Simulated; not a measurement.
# YbSe (rocksalt): zero-pressure volume and bulk modulus with PBE + D3(BJ)

An exercise on one series of results from a longer session: the logs are not shown, and one member is left open.

Computed with an electronic-structure code (DFT PBE + D3(BJ), scalar-relativistic, plane waves, PAW, unless a step's input says otherwise).

### The starting structure

The structure is cubic, space group Fm-3m (No. 225). Conventional cell: a = 5.867 Å, b = 5.867 Å, c = 5.867 Å, α = 90.00°, β = 90.00°, γ = 90.00°. Yb (site symmetry m-3m) has 6 Se at 2.93 Å as nearest neighbours. Around Se (site symmetry m-3m) lie 6 Yb at 2.93 Å.

Structure file:

```xyz
2
Lattice="0.0000 2.9335 2.9335 2.9335 0.0000 2.9335 2.9335 2.9335 0.0000" Properties=species:S:1:pos:R:3 pbc="T T T"
Yb    2.9335    2.9335    2.9335
Se    0.0000    0.0000    0.0000
```

At PBE, an earlier run found -0.31 GPa for this cell of 25.244 Å³/atom (8×8×8 mesh), no gap.

Set-up of the first run:

The input, input.yaml:

```yaml
crystal:
  lattice:
    - [0.0, 2.933499761, 2.933499761]
    - [2.933499761, 0.0, 2.933499761]
    - [2.933499761, 2.933499761, 0.0]
  atoms:
    - { symbol: Yb, position: [0.5, 0.5, 0.5] }
    - { symbol: Se, position: [0.0, 0.0, 0.0] }
basis:
  ecutwfc: 420
  ecutrho_ratio: 4
kpoints:
  mp_grid: { grid: [8, 8, 8] }
hamiltonian:
  xc: pbe
  dispersion: d3bj
scf:
  occupations: { method: gaussian, width: 0.05 }
output:
  forces: true
  stress: true
  eigenvalues: true
```

On the command line:

```console
$ dft run input.yaml --threads 4 --pin off --max-ram 6144MiB --backend cpu --events-out ev --progress --plain --runs-dir out
```

Among the steps run: At the given cell; Stepping to 24.754 Å³/atom; Stepping to 23.819 Å³/atom; Volume × 0.98 of the new zero; Volume × 1.02 of the new zero; Volume × 0.96 of the new zero; Volume × 1.04 of the new zero.

One of the session's tables, all rows but one given; the rest of the session is left out.

| volume (Å³/atom) | energy (meV/atom) | pressure (GPa) |
| --- | --- | --- |
| 22.867 | 7.35 | 2.56 |
| 23.343 | 1.78 | 1.22 |
| 23.819 | 0.00 | 0.01 |
| 24.296 | ? | ? |
| 24.772 | 6.31 | -2.05 |

Estimate the missing values for volume (Å³/atom) = 24.296.

Worked estimate for «energy (meV/atom)». A straight line through the neighbours (23.819, 0.00) and (24.772, 6.31) gives 0.00 + (6.31 − 0.00) × (24.296 − 23.819) / (24.772 − 23.819) = 3.16; a parabola fitted to 3 rows on both sides gives 1.51.

The run gave: energy (meV/atom): 1.62; pressure (GPa): -1.08. In «energy (meV/atom)» the line misses by +1.54 and the parabola by -0.11.

volume (Å³/atom), energy (meV/atom) and a bar:
```
    22.87        7.4 ##############################
    23.34        1.8 #######
    23.82        0.0 
    24.30        1.6 #######
    24.77        6.3 ##########################
```

Run times: 8 of the runs behind this (inputs of 2 atoms) needed 0.74 to 0.92 s of wall time each (median 0.83 s), on 4 threads of Arm Neoverse V1. For example: PBE single point, 0.92 s. The hosts were shared, so the times are rough. The program was a development build.
